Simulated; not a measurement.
CdBr2 in the fluorite structure, relaxed with r2SCAN: 9 runs in a PAW code, each a construction of maximally localised Wannier functions. It is cubic, Fm-3m (No. 225); a = 6.941 Å in the conventional setting, 27.86 Å³ an atom. Cd is surrounded by 8 Br at 3.01 Å; Br is surrounded by 4 Cd at 3.01 Å. All values are calculated for a non-magnetic cell, which may be hypothetical.

```
Cd Br
1.0
     0.00000    3.47043    3.47043
     3.47043    0.00000    3.47043
     3.47043    3.47043    0.00000
Cd Br
1 2
Direct
  0.00000 0.00000 0.00000
  0.25000 0.25000 0.25000
  0.75000 0.75000 0.75000
```

Windows count from the top of the filled bands; a dash means that no such window was set (without an outer window there is no disentanglement). Rows marked drawn have settings drawn at random (some not listed).

| functional | SCF mesh | trial orbitals | functions | mesh | window (eV) | frozen (eV) | settings | Ω total (Å²) | Ω invariant (Å²) | largest spread (Å²) | least projectability | interpolation miss of the model's filled bands (eV, to the nearest computed level) |
| --- | --- | --- | --- | --- | --- | --- | --- | --- | --- | --- | --- | --- |
| PBE | 6×6×6 | Br s, Br p | 8 | 4×4×4 | – | – | chosen | 12.00 | 10.66 | 1.50 | 0.80 | 0.158 |
| PBE | 6×6×6 | Br s, Br p | 8 | 6×6×6 | – | – | chosen | 12.64 | 11.34 | 1.58 | 0.79 | 0.057 |
| PBE | 6×6×6 | Br p | 6 | 4×4×4 | – | – | chosen | 12.42 | 12.06 | 2.07 | 0.75 | 0.160 |
| PBE | 6×6×6 | Cd d, Br p | 11 | 4×4×4 | – | – | chosen | 14.41 | 13.95 | 1.92 | 0.75 | 0.157 |
| PBE | 6×6×6 | Cd d | 5 | 4×4×4 | – | – | chosen | 3.57 | 3.56 | 0.79 | 0.95 | 0.001 |
| r2SCAN | 6×6×6 | Br s, Br p | 8 | 4×4×4 | – | – | chosen | 11.52 | 10.19 | 1.44 | 0.84 | 0.108 |
| HSE06 | 4×4×4 | Br s, Br p | 8 | 4×4×4 | – | – | chosen | 11.33 | 10.01 | 1.42 | 0.86 | – |
| PBE | 6×6×6 | Cd d, Br p (loose tolerance) | 11 | 4×4×4 | – | – | drawn | 14.41 | 13.95 | 1.92 | 0.75 | 0.158 |
| PBE | 6×6×6 | Cd d | 5 | 7×7×7 | – | – | drawn | 3.69 | 3.69 | 0.82 | 0.95 | 0.000 |

A dash in the last column means that the miss wasn't evaluated.

For Br s, Br p with PBE the spread goes 12.00 Å² (4×4×4), 12.64 Å² (6×6×6).

Spin-orbit coupling is left out.

Cost: 9 timed runs behind this (inputs of 3 atoms) needed 1.4 to 31 s of wall time each (median 1.5 s), on 4 threads of Arm Neoverse V2. Launch command: `dft run input.yaml --threads 4 --pin off --max-ram 3686MiB --backend cpu --events-out ev --progress --plain --runs-dir out`. The hosts were shared, and the program was a development build.
